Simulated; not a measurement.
In2PN, ordered on the zincblende lattice (Pmn2_1) with 8 atoms a cell, relaxed with r2SCAN. The symmetry is Pmn2_1 (No. 31, orthorhombic); conventional cell a = 3.839 Å, b = 7.809 Å, c = 5.353 Å, 20.06 Å³ an atom. N is surrounded by 4 In at 2.17–2.24 Å; In is surrounded by 3 N at 2.19–2.24 Å and 1 P at 2.56 Å; P is surrounded by 4 In at 2.50–2.56 Å; In is surrounded by 1 N at 2.17 Å and 3 P at 2.50–2.54 Å.

```cif
data_structure
_symmetry_space_group_name_H-M 'Pmn2_1'
_symmetry_Int_Tables_number 31
_cell_length_a 3.8392
_cell_length_b 7.8094
_cell_length_c 5.3530
_cell_angle_alpha 90.000
_cell_angle_beta 90.000
_cell_angle_gamma 90.000
_cell_volume 160.49
loop_
_atom_site_label
_atom_site_type_symbol
_atom_site_symmetry_multiplicity
_atom_site_Wyckoff_symbol
_atom_site_fract_x
_atom_site_fract_y
_atom_site_fract_z
_atom_site_occupancy
N1 N 2 a 0.00000 0.39571 0.99683 1
In1 In 2 a 0.50000 0.40342 0.21168 1
P1 P 2 a 0.00000 0.85943 0.99591 1
In2 In 2 a 0.50000 0.84618 0.29558 1
```

The questions ask for values computed with a PAW code on this geometry. No magnetic order and no zero-point or thermal motion; the cell was built from a prototype and may be hypothetical.

Given (6×4×6 mesh): With PBE the bands overlap by 0.09 eV (counted from 1, band 36 peaks at Y and band 37 bottoms out at Γ–Z (0.20 of the way from Γ)): no gap.

(1) How does the gap change from PBE to PBE+SOC (6×4×6)?

(2) What does r2SCAN give for the gap (6×4×6 mesh)?

(3) What do these levels agree on?

## Answers

(1) With PBE+SOC the bands overlap by 0.08 eV (counted from 1, band 72 peaks at Y and band 73 bottoms out at Γ–Z (0.20 of the way from Γ)): no gap.

(2) With r2SCAN the bands overlap by 0.04 eV (counted from 1, band 36 peaks at Y and band 37 bottoms out at Γ): no gap.

(3) No level opens a gap, but no hybrid is among them, and semilocal functionals can close a real gap.

Only the levels marked +SOC include spin-orbit coupling.

Time and hardware: 5 timed runs behind this (inputs of 8 atoms) took 19 to 69 s of wall time each (median 45 s), on 4 threads of Arm Neoverse V2. For example: PBE band structure, 19 s; r2SCAN single point, 23 s; r2SCAN relaxation, 45 s; PBE relaxation, 46 s. Launch command: `dft run input.yaml --threads 4 --pin off --max-ram 6451MiB --backend cpu --events-out ev --progress --plain --runs-dir out`. Each time covers all that its run computed. The hosts were shared, and the program was a development build.
